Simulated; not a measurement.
TlBr in the rocksalt structure, relaxed with r2SCAN in a PAW code: space group Fm-3m (No. 225), cubic; conventional cell a = 6.681 Å, 37.28 Å³ an atom. Tl has 6 Br at 3.34 Å; Br has 6 Tl at 3.34 Å. The cell was then strained (x, y and z are the cube axes), with the atoms relaxed again; stress is positive in compression. The cell comes from a prototype generator: it can be a known phase or a hypothetical one. Spin polarisation is off.

- Uniaxial -0.81 % along x, other directions held: r2SCAN's stress changes by +0.38 GPa along the strain and +0.06 GPa across it.
- Isotropic +1.48 % on every length: the pressure changes by -0.77 GPa, and the HSE06 gap (L) goes from 2.863 to 3.031 eV.
- Epitaxial strain of +0.82 % in the (001) plane: the free normal strain is -0.20 % and the in-plane stress changes by -0.38 GPa.

(1) Estimate C₁₁, C₁₂ and the bulk modulus from the uniaxial step.

(2) What bulk modulus does the isotropic step give?

(3) Give the volume deformation potential of that gap and its pressure coefficient.

(4) What do the film's normal strain and stress say about the elastic constants?

(5) How much elastic energy does the film store, with 37.28 Å³ an atom?

## Answers

(1) With compression positive, C₁₁ ≈ −Δσ∥/ε = (-0.38)/(-0.0081) = 47 GPa and C₁₂ ≈ (-0.06)/(-0.0081) = 7 GPa; B = (C₁₁ + 2C₁₂)/3 = 21 GPa. A one-sided step carries third-order terms: it reads high by some per cent.

(2) Δ ln V = 3 ln(1.0148) = +0.0441, so B ≈ −ΔP/Δ ln V = 17 GPa, against 21 GPa from C₁₁ and C₁₂; one-sided steps of finite size carry third-order terms.

(3) a_V = ΔE_g/Δ ln V = (+0.168)/(+0.0441) = +3.81 eV; dE_g/dP = −a_V/B = -218 meV/GPa, with HSE06's gap and r2SCAN's modulus.

(4) ε⊥/ε∥ = (-0.0020)/(+0.0082) = -0.24, which linear elasticity sets to −2C₁₂/C₁₁ = -0.32 from the uniaxial step. The biaxial modulus is M = −Δσ/ε∥ = 46 GPa (C₁₁ + C₁₂ − 2C₁₂²/C₁₁ = 52 GPa).

(5) u = M ε∥² = −Δσ ε∥ = +0.38 × (+0.0082) = 0.0031 GPa, and 1 GPa Å³ is 6.2415 meV: 0.73 meV an atom. The total energies of the two runs differ by 0.66 meV an atom.

Spin-orbit coupling is left out; in compounds of Pb, Bi, Tl or Hg it can lower a gap by up to about 1 eV, split its edges or invert the bands.

The meshes of the hybrids are coarse, so their gaps aren't converged to the digits shown.

Cost: 10 timed runs behind this (inputs of 2 atoms) took 1.5 to 83 s of wall time each (median 6.7 s), on 2 to 4 threads of Arm Neoverse V1 (where recorded). Among them: r2SCAN single point (4 runs), 1.6 to 6.5 s each on 2 to 4 threads; r2SCAN relaxation, 6.9 s on 2 threads; HSE06 single point (2 runs), 25 to 83 s each on 2 to 4 threads. Launch command of the longest: `dft run input.yaml --threads 4 --pin off --max-ram 3686MiB --backend cpu --events-out ev --progress --plain --runs-dir out`. Each time covers all that its run computed. Some hosts were shared, so the times are rough. The program was a development build.
